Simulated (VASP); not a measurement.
# P: self-consistent run

P, Cm (no. 8), 4 atoms in the cell. RevPBE; PAW potentials P (PBE set).

The cell is changed on purpose: last atom moved by 0.04 Å along z, cell strained by -1.0% along z.

What the run is for: forces.

## Input

INCAR:
```
SYSTEM = P
ADDGRID  = .False.      
ALGO     = Normal         ! electronic algorithm
EDIFF    = 1E-8           ! SCF threshold, eV
EFERMI   = MIDGAP       
ENCUT    = 680            ! plane-wave cutoff, eV
GGA      = RE             ! functional
GGA_COMPAT= .False.      
ISIF     = 2              ! what is computed and relaxed
ISMEAR   = 0              ! smearing method
KPAR     = 2            
LASPH    = .True.         ! aspherical terms in the spheres
LCHARG   = .False.        ! write CHGCAR
LREAL    = .False.        ! projectors in reciprocal space
LWAVE    = .False.        ! write WAVECAR
NBANDS   = 34             ! bands
NELM     = 120            ! most SCF steps
PREC     = Accurate       ! precision mode
SIGMA    = 0.03           ! smearing width, eV
```

KPOINTS:
```
Automatic mesh
0
Gamma
  14 14 10
  0 0 0
```

POSCAR:
```
P
1.0
    1.6477431241     -5.4650377251      0.0000000000
    1.6477431241      5.4650377251      0.0000000000
    0.0000000000      0.0000000000      4.4981992341
P
4
Direct
    0.9041431300      0.0958568700      0.5888151700
    0.0958568700      0.9041431300      0.4111848300
    0.5958568700      0.4041431300      0.0888151700
    0.4041431300      0.5958568700      0.9199883500
```

Commands:
```
cat potpaw_PBE.64/P/POTCAR > POTCAR
mpirun -np 2 vasp_std > vasp.out
```

## Result

- Pressure (GPa): 3.19
- Gap on the mesh (eV): 0.125
- Fermi level (eV): 6.078

Levels at the zone centre (eV from the valence top there):

| 1 | 2 | 3 |
|---|---|---|
| -1.322 | 0.000 | 1.876 |

The largest force is 0.524 eV/A.

VASP 6.6.1 took 1088 s on 2 cores (AMD EPYC 9R45 (Zen 5)), a shared host.
